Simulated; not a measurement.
These are results of DFT PBE, scalar-relativistic, plane waves, PAW, not measurements. All cells share a 420 eV cutoff and Γ-centred k meshes spaced at most about 0.3 Å⁻¹ (about 0.25 or finer for metals, 2π included). Spin is collinear in cells that carry moments; the others ran without spin or lost their moments.

Temperature and zero-point effects are left out.

**Question.** Order these relaxed structures of VHg2N2 by energy, lowest first, with the energy over the lowest of them.
A.
(no moments)
Space group P4mm (No. 99). a = 3.685 Å, b = 3.685 Å, c = 6.673 Å, α = 90.00°, β = 90.00°, γ = 90.00°
```
atom  site  symmetry       x       y       z
   V    1a       4mm  0.0000  0.0000  0.7065
  Hg    1a       4mm  0.0000  0.0000  0.2928
  Hg    1b       4mm  0.5000  0.5000  0.0321
   N    2c      2mm. 0.5000  0.0000  0.6737
```

B.
(parallel moments up to 0.8 μB)
Space group I4/mmm (No. 139). a = 3.844 Å, b = 3.844 Å, c = 10.676 Å, α = 90.00°, β = 90.00°, γ = 90.00°
```csv
atom,site,symmetry,x,y,z
V,2a,4/mmm,0.0000,0.0000,0.0000
Hg,4e,4mm,0.0000,0.0000,0.3706
N,4e,4mm,0.0000,0.0000,0.1673
```

C.
(opposed moments up to 0.3 μB)
Space group P-4m2 (No. 115). a = 3.710 Å, b = 3.710 Å, c = 6.374 Å, α = 90.00°, β = 90.00°, γ = 90.00°
| atom | site | symmetry | x | y | z |
| --- | --- | --- | --- | --- | --- |
| V | 1a | -4m2 | 0.0000 | 0.0000 | 0.0000 |
| Hg | 1d | -4m2 | 0.0000 | 0.0000 | 0.5000 |
| Hg | 1c | -4m2 | 0.5000 | 0.5000 | 0.5000 |
| N | 2g | 2mm. | 0.5000 | 0.0000 | 0.0842 |

**Answer.** A (0 meV/atom), C (91 meV/atom), B (265 meV/atom). Counting N atoms around Hg and V (those within 1.25 times the shortest such distance or 1.15 times the sum of covalent radii; the shortest distance is added where it is long for a bond; a slash parts the counts of unlike sites): A has V 4, Hg 4 from 3.0 Å/4 from 3.1 Å; C has V 4, Hg 4 from 3.2 Å; B has V 2, Hg 1. All come from invented guesses. The lowest form computed isn't among them: it has space group Amm2 (No. 38), 17.8 Å³/atom and lies 0.46 eV/atom below the best shown. Even the lowest of the cells shown lies +0.41 eV/atom against the elements.

Spin–orbit coupling, which can matter for Hg, is left out. The magnetic state reached may not be the lowest. Cells relaxed within their symmetry can be saddle points. Some types were kept out of the candidates beforehand, so the set may lack a known form.
